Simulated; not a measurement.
All numbers below come from DFT PBE, scalar-relativistic, plane waves, PAW. Several structures of BaPt₄I were relaxed, and the powder pattern of one of them was computed from 10° to 70° in 2θ (λ = 1.5406 Å; lines under 1 % are left out).

Cu Kα1 powder pattern (kinematic, no thermal factors).
| 2θ (°) | relative intensity |
| --- | --- |
| 14.07 | 99 |
| 22.62 | 5 |
| 25.03 | 15 |
| 28.36 | 43 |
| 28.82 | 28 |
| 33.59 | 65 |
| 35.69 | 100 |
| 38.54 | 37 |
| 42.67 | 2 |
| 43.12 | 3 |
| 46.20 | 47 |
| 46.92 | 4 |
| 49.82 | 43 |
| 50.50 | 16 |
| 51.36 | 36 |
| 53.53 | 15 |
| 57.17 | 4 |
| 57.96 | 3 |
| 59.71 | 22 |
| 59.97 | 7 |
| 60.31 | 4 |
| 61.77 | 11 |
| 62.78 | 11 |
| 64.78 | 15 |
| 69.25 | 3 |

Problem. Which structure gives it?
A.

```
Ba Pt I
1.0
     5.02740    0.00000    0.00000
     0.00000    5.02740    0.00000
     0.00000    0.00000    6.28929
Ba Pt I
1 4 1
Direct
  0.00000 0.00000 0.64888
  0.50000 0.50000 0.33524
  0.50000 0.00000 0.23743
  0.00000 0.50000 0.23743
  0.00000 0.00000 0.15791
  0.50000 0.50000 0.79143
```

B.

```
Ba Pt I
1.0
     5.97421    0.00000    0.00000
    -2.98710    5.17382    0.00000
     0.00000    0.00000    4.28675
Ba Pt I
1 4 1
Cartesian
  0.0000 0.0000 0.0000
  2.9871 1.7246 0.0000
  4.4088 2.5454 2.1434
  1.5654 2.5454 2.1434
  2.9871 0.0829 2.1434
  0.0000 3.4492 0.0000
```

C.

```
Ba Pt I
1.0
     0.00000    3.98408    3.98408
     3.98408    0.00000    3.98408
     3.98408    3.98408    0.00000
Ba Pt I
1 4 1
Direct
  0.00000 0.00000 0.00000
  0.37478 0.37478 0.37478
  0.87566 0.37478 0.37478
  0.37478 0.37478 0.87566
  0.37478 0.87566 0.37478
  0.75000 0.75000 0.75000
```

Solution. A. Its strongest line, at 2θ = 35.69°, has d = λ/(2 sin θ) = 2.514 Å and is the (2 0 0) reflection of the conventional P4mm cell with a = 5.027 Å, c = 6.289 Å. The others have their strongest lines at 36.6° (B); 37.4° (C).

The cells needn't be stable.
